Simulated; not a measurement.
**CaF2: the band gap up the ladder of functionals**

The task here is to estimate one member of a computed series from the others.

The runs shown are made with an electronic-structure code. PAW datasets, plane waves. No spin polarisation. The prototype was imposed, so other structures may be more stable.

**The cell**

The cell was relaxed beforehand with r2SCAN.

Space group P4_2/mnm (No. 136), tetragonal; a = 5.165 Å, c = 3.561 Å in the conventional setting, 15.83 Å³ an atom. Around Ca lie 6 F at 2.25–2.27 Å; around F lie 3 Ca at 2.25–2.27 Å.

The structure in full:

Space group P4_2/mnm (No. 136). a = 5.165 Å, b = 5.165 Å, c = 3.561 Å, α = 90.00°, β = 90.00°, γ = 90.00°
```
atom  site  symmetry       x       y       z
  Ca    2a      m.mm  0.0000  0.0000  0.0000
   F    4f      m.2m  0.3075  0.3075  0.0000
```

Set-up of the first run:

Contents of input.yaml:

```yaml
crystal:
  lattice:
    - [5.1646538766, 0.0, 0.0]
    - [0.0, 5.1646538766, 0.0]
    - [0.0, 0.0, 3.5606705171]
  atoms:
    - { symbol: Ca, position: [0.0, 0.0, 0.0] }
    - { symbol: Ca, position: [0.5, 0.5, 0.5] }
    - { symbol: F, position: [0.307540479, 0.307540479, 0.0] }
    - { symbol: F, position: [0.192459521, 0.807540479, 0.5] }
    - { symbol: F, position: [0.807540479, 0.192459521, 0.5] }
    - { symbol: F, position: [0.692459521, 0.692459521, 0.0] }
kpoints:
  mp_grid: { grid: [6, 6, 8] }
  band_path:
    path:
      - [[0.0, 0.0, 0.0], [-5.345095091987e-52, 0.5, 0.0], [0.5, 0.5, 0.0], [0.0, 0.0, 0.0], [0.0, 0.0, 0.5], [-5.345095091987e-52, 0.5, 0.5], [0.5, 0.5, 0.5], [0.0, 0.0, 0.5]]
      - [[-5.345095091987e-52, 0.5, 0.0], [-5.345095091987e-52, 0.5, 0.5]]
      - [[0.5, 0.5, 0.0], [0.5, 0.5, 0.5]]
    npoints: 10
hamiltonian:
  xc: pbe
scf:
  occupations: { method: fermi_dirac, width: 0.02 }
  n_extra_bands: 5
output:
  forces: true
  stress: true
  eigenvalues: true
```

Started as:

```console
dft run input.yaml --threads 2 --pin off --max-ram 29491MiB --backend cpu --events-out ev --progress --plain --runs-dir out
```

Among the steps run: PBE band path; Single point with r2SCAN; HSE06; Single point with PBE0; LDA at the same geometry; Single point with DDH-PBE0; Single point with Hartree-Fock.

One table of the session follows, with a row left open; its other results are not shown here.

```
       level  gap (eV)
         PBE      6.91
      r2SCAN      7.60
       HSE06      8.98
        PBE0      9.76
         LDA      6.55
    DDH-PBE0     12.40
Hartree-Fock         ?
```

**Question.** Estimate the row for Hartree-Fock.

As computed: gap (eV): 18.46. In the column «gap (eV)» it is the highest.

Meshes: PBE 6×6×8, r2SCAN 6×6×8, HSE06 4×4×4, PBE0 4×4×4, LDA 6×6×8, DDH-PBE0 4×4×4, Hartree-Fock 4×4×4

What this shows: LDA gives the least gap, 6.55 eV, and Hartree-Fock the largest, 18.46 eV. PBE reaches 77 % of the HSE06 value, and r2SCAN 85 %. PBE0 lies 0.78 eV above HSE06, which differs from it by screening the long-range exchange.

Limits of these values: Warnings in the runs' records: stress exchange threshold loose, stress scf threshold loose.

Timing: 7 timed runs behind this (inputs of 6 atoms) needed 2.9 to 34 s of wall time each (median 20 s), on 2 threads of AMD EPYC 7R13 (Zen 3), plus one NVIDIA H100 GPU for 4 of the runs. For example: LDA single point, 2.9 s on 2 threads; PBE band structure, 4.3 s on 2 threads; r2SCAN single point, 7.4 s on 2 threads; PBE0 single point, 20 s on one NVIDIA H100 GPU, with 2 threads; HSE06 single point, 24 s on one NVIDIA H100 GPU, with 2 threads. This isn't a like-for-like benchmark. The hosts were shared with other jobs. The program was a development build.
